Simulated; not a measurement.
Level of theory: DFT PBE, scalar-relativistic, plane waves, PAW. Settings: cutoff 420 eV, Γ-centred meshes spaced at most about 0.3 Å⁻¹, and about 0.25 Å⁻¹ or finer for metals (2π included), Gaussian smearing. No spin polarisation.

All energies are static (0 K, no zero-point motion).

Question: Which of these relaxed structures of Al4Cl is the lowest in energy?
A.

Space group Pm-3m (No. 221). a = 5.081 Å, b = 5.081 Å, c = 5.081 Å, α = 90.00°, β = 90.00°, γ = 90.00°
```
atom  site  symmetry       x       y       z
  Al    1b      m-3m  0.5000  0.5000  0.5000
  Al    3c    4/mm.m  0.0000  0.5000  0.5000
  Cl    1a      m-3m  0.0000  0.0000  0.0000
```

B.

Space group Pm-3m (No. 221). a = 4.891 Å, b = 4.891 Å, c = 4.891 Å, α = 90.00°, β = 90.00°, γ = 90.00°
| atom | site | symmetry | x | y | z |
| --- | --- | --- | --- | --- | --- |
| Al | 1a | m-3m | 0.0000 | 0.0000 | 0.0000 |
| Al | 3c | 4/mm.m | 0.5000 | 0.5000 | 0.0000 |
| Cl | 1b | m-3m | 0.5000 | 0.5000 | 0.5000 |

C.

Space group Im-3m (No. 229). a = 6.235 Å, b = 6.235 Å, c = 6.235 Å, α = 90.00°, β = 90.00°, γ = 90.00°
```json
{"atom": "Al", "site": "8c", "symmetry": ".-3m", "x": "0.2500", "y": "0.2500", "z": "0.2500"}
{"atom": "Cl", "site": "2a", "symmetry": "m-3m", "x": "0.0000", "y": "0.0000", "z": "0.0000"}
```

Answer: A. The next of these, C, lies 126 meV/atom higher. Counting Al atoms around Cl (those within 1.25 times the shortest such distance or 1.15 times the sum of covalent radii, 1.27 where that leaves under three; a plus sign parts nearer from farther groups; the shortest distance is added where it exceeds 1.18 times the sum of covalent radii): A has Cl 12+8 from 3.6 Å; C has Cl 8 from 2.7 Å; B has Cl 6. All come from invented guesses. The lowest form computed isn't among them: it has space group I4/mmm (No. 139), 20.4 Å³/atom and lies 0.36 eV/atom below the best shown. Even the lowest of the cells shown lies +0.42 eV/atom against the elements.

Cells relaxed within their symmetry can be saddle points. Some structure types and database cells were kept out of the candidates from the start, so a known form may be missing.
